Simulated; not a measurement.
# LaF3 (P6_3/mmc): a single-point run

Wanted: a converged single-point run for LaF3 (P6_3/mmc), and a check of what comes out. The structure is shown as the input types it.

Computed with an electronic-structure code (DFT r2SCAN, scalar-relativistic, plane waves, PAW, unless a step's input says otherwise).

2 further runs of the same task are left out: 2 that didn't finish.

### 1 Starting point

It takes space group P6_3/mmc (No. 194, hexagonal). The conventional cell has a = 4.159 Å, b = 4.159 Å, c = 7.341 Å, α = 90.00°, β = 90.00°, γ = 120.00°. Around La (site symmetry -6m2) lie 11 F at 2.40 to 2.71 Å. F (site symmetry -6m2) is surrounded by 3 La at 2.40 Å. F (site symmetry 3m) is surrounded by 4 La at 2.42 to 2.71 Å.

Coordinates:

```cif
data_structure
_symmetry_space_group_name_H-M 'P6_3/mmc'
_symmetry_Int_Tables_number 194
_cell_length_a 4.1591
_cell_length_b 4.1591
_cell_length_c 7.3410
_cell_angle_alpha 90.000
_cell_angle_beta 90.000
_cell_angle_gamma 120.000
_cell_volume 109.97
loop_
_atom_site_label
_atom_site_type_symbol
_atom_site_symmetry_multiplicity
_atom_site_Wyckoff_symbol
_atom_site_fract_x
_atom_site_fract_y
_atom_site_fract_z
_atom_site_occupancy
La1 La 2 c 0.33333 0.66667 0.25000 1
F1 F 2 b 0.00000 0.00000 0.25000 1
F2 F 4 f 0.33333 0.66667 0.58002 1
```

### 2 The run

Input file input.yaml:

```yaml
crystal:
  lattice:
    - [4.159057445391, 0.0, 0.0]
    - [-2.079528722696, 3.601849403508, 0.0]
    - [0.0, 0.0, 7.340985657]
  atoms:
    - { symbol: La, position: [0.3333333333333, 0.6666666666667, 0.25] }
    - { symbol: La, position: [0.6666666666667, 0.3333333333333, 0.75] }
    - { symbol: F, position: [0.0, 0.0, 0.25] }
    - { symbol: F, position: [0.0, 0.0, 0.75] }
    - { symbol: F, position: [0.3333333333333, 0.6666666666667, 0.5800249448] }
    - { symbol: F, position: [0.6666666666667, 0.3333333333333, 0.0800249448] }
    - { symbol: F, position: [0.6666666666667, 0.3333333333333, 0.4199750552] }
    - { symbol: F, position: [0.3333333333333, 0.6666666666667, 0.9199750552] }
basis:
  ecutwfc: 500
  ecutrho_ratio: 4
kpoints:
  mp_grid: { grid: [1, 1, 1] }
hamiltonian:
  xc: r2scan
scf:
  occupations: { method: gaussian, width: 0.05 }
  max_iter: 50
output:
  forces: true
  stress: true
```

Started as:

```bash
$ dft run input.yaml --threads 4 --pin off --max-ram 8192MiB --backend cpu --events-out ev --progress --plain --runs-dir out
```

**Question.** How will this run end, and is anything wrong with its input?

The program finished normally. That alone doesn't make the input a sound one.

Look at the input: kpoints.mp_grid.grid is [1, 1, 1]. The zone is sampled at a single point, which suits only large cells or molecules.

To check: set kpoints.mp_grid.grid to [6, 6, 4].

Of two timed runs behind this (inputs of 8 atoms), the shorter took 1.2 s of wall time and the longer 28 s, on 4 threads of Intel Xeon Platinum 8375C (Ice Lake). For example: r2SCAN single point, 28 s. The hosts were shared, and the program was a development build.
